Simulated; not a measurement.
An input:

```yaml
crystal:
  lattice:
    - [2.4287177543, 0.0, 0.0]
    - [0.0, 2.4287177543, 0.0]
    - [0.0, 0.0, 2.4287177543]
  atoms:
    - { symbol: V, position: [0.0, 0.0, 0.0] }
hamiltonian:
  xc: r2scan
  pseudopotentials:
    kind: paw
    paw:
      V: "pseudopotentials/V.paw"
basis:
  ecutwfc: 500
  fft_grid_basis: typed
kpoints:
  mp_grid: { grid: [14, 14, 14], shift: [0, 0, 0] }
magnetization:
  spin_polarized: false
scf:
  occupations: { method: fermi_dirac, width: 0.1 }
  lower_state_search: "off"
output:
  stress: true
```

and its output:

```
Engine: dft, x86_64-unknown-linux-gnu
Pseudopotentials: kind: paw
Pseudopotential: V, paw, valence charge 13, recommended cutoff 500 eV (meta_gga) 
Functional definition: r2SCAN
  parameter k0 = 0.174
  parameter k1 = 0.065
  parameter a1 = 4.9479
  exchange = r2scan_x(k0 = k0, k1 = k1, a1 = a1)
  correlation = r2scan_c
Crystal: 1 atoms, lattice volume = 14.326 Å³
Basis set: ecut = 500 eV, 365 PW (Γ), exchange–correlation on 72×72×72 points (64 copies of the dense FFT grid, shifted against one another)
Bands: 11, of which v1, the nominal top of the filled ones, is band 7 counted from 1 (6 counted from 0)
Symmetry: 48 space group operations
Space group: Pm-3m (ITA 221), of the structure as read, at distance tolerance 2.4e-5 Å
k-points: 120 of 2744
Non-local potential: V, projectors of the file, l = 0: 3, l = 1: 2, l = 2: 3, l = 3: 1
PAW form: soft (Blöchl's): semilocal exchange-correlation on the pseudo side does not see the compensation charge
PAW frozen core: V, regenerated for the run's functional (the file was generated under x = pbe(κ = 0.804, μ = 0.2195149727645171), c = pbe(β = 0.06672455060314922))
PAW one-centre angular grid: V, 590 points (default); XC on 160 Gauss nodes
Initial density: superposition of atomic densities (neutral atoms: chi_scale 0, normalization atom), corrected by the library's trained network
Initial wavefunctions: pseudopotential atomic-orbital guess
Functional: x = r2scan, c = r2scan; τ floored in thin density (d = 2e-4 eV/Å³)
SCF iter   1: F=-2916.200793 eV  HF=-2916.156864 eV  |F-HF|=4.39e-2  |Δ(HF+E_count)|=         —  Δρ=1.16e-2  dr2=6.38e-3  dr2_τ=3.03e-2  ethr=1.77e-3  ⟨swp⟩=4.5  Hψ=6812  notcnv=0
SCF iter   2: F=-2916.208181 eV  HF=-2916.205997 eV  |F-HF|=2.18e-3  |Δ(HF+E_count)|=   4.91e-2  Δρ=6.88e-3  dr2=1.69e-3  dr2_τ=2.45e-4  ethr=4.90e-5  ⟨swp⟩=2.6  Hψ=3510  notcnv=0
SCF iter   3: F=-2916.208484 eV  HF=-2916.207924 eV  |F-HF|=5.60e-4  |Δ(HF+E_count)|=   1.93e-3  Δρ=3.51e-3  dr2=3.82e-4  dr2_τ=6.74e-5  ethr=1.30e-5  ⟨swp⟩=2.0  Hψ=1469  notcnv=0
SCF iter   4: F=-2916.208595 eV  HF=-2916.208593 eV  |F-HF|=1.89e-6  |Δ(HF+E_count)|=   6.69e-4  Δρ=1.66e-4  dr2=1.99e-6  dr2_τ=3.37e-7  ethr=2.94e-6  ⟨swp⟩=3.0  Hψ=2137  notcnv=0
iter 5 did not close the SCF: its close was put off for the readings that it lacked (scf_convergence_deferred on its scf_iter line)
SCF iter   5: F=-2916.208595 eV  HF=-2916.208595 eV  |F-HF|=7.07e-8  |Δ(HF+E_count)|=   2.22e-6  Δρ=3.61e-5  dr2=8.25e-8  dr2_τ=6.80e-9  ethr=1.53e-8  ⟨swp⟩=2.1  Hψ=1758  notcnv=0
SCF iter   6: F=-2916.208595 eV  HF=-2916.208595 eV  |F-HF|=1.87e-10  |Δ(HF+E_count)|=   9.66e-8  Δρ=2.59e-6  dr2=9.75e-10  dr2_τ=3.07e-11  ethr=6.35e-10  ⟨swp⟩=2.0  Hψ=4768  notcnv=0
SCF 1 converged in 6 iterations: F = -2916.208595 eV  dr2 = 9.75e-10
SCF converged after 6 iterations
Free energy (F): -2916.208595 eV
Harris-Foulkes:  -2916.208595 eV  (|F-HF|=1.87e-10)
Internal energy: -2916.155189 eV  (E = F + TS)
E sigma→0 (E₀):  -2916.181892 eV
Entropy (-TS):   -0.053406 eV (-53.406 meV/atom)
Fermi energy:    15.544211 eV
--- Per-component energies (eV) ---
  E_band       = -173.248149
  E_kinetic    = 337.294491
  E_local      = -990.800530  (includes V_loc(G=0)·N_el)
  E_nonlocal   = -42.625528
  E_hartree    = 451.014932
  E_xc         = -126.082224
  E_vxc        = -183.773680  (∫ρ·V_xc dr)
  E_paw        = -1123.225195  (= ΣΔE_a)
  E_vpaw       = -207.820301  (= ΣTr[D̂ρ^β])
  E_aug_tail   = 0.000179  (compensation charges beyond the density's cutoff)
  E_vtau       = 12.448427  (kinetic-family band-sum trace: ∫τ·v_τ [+ j·A + Jᵃ·Aᵃ] dr)
  E_ewald      = -1421.465533
  E_core_change = -0.265781  (= ΣΔE_core)
  E_smearing   = -0.053406  (= −TS)
  E_closure    = 0.000000  (closes the sum)
  Σ components = -2916.208595   (vs F -2916.208595, Δ=0.00e0)
--- Stress (GPa, compression-positive) ---
        0.954747       0.000000       0.000000
        0.000000       0.954747       0.000000
        0.000000       0.000000       0.954747
  P = ⅓ Tr σ = 0.9547 GPa (9.547 kbar)
```

Command:

```sh
dft run input.yaml --threads 1 --pin off --max-ram 3584MiB --backend cpu --events-out ev --progress --plain --runs-dir out
```

On 1 thread of Intel(R) Xeon(R) Platinum 8259CL CPU @ 2.50GHz (Skylake/Cascade Lake) (shared host) this took about 4.7 s of wall time and 4.7 s of CPU time.
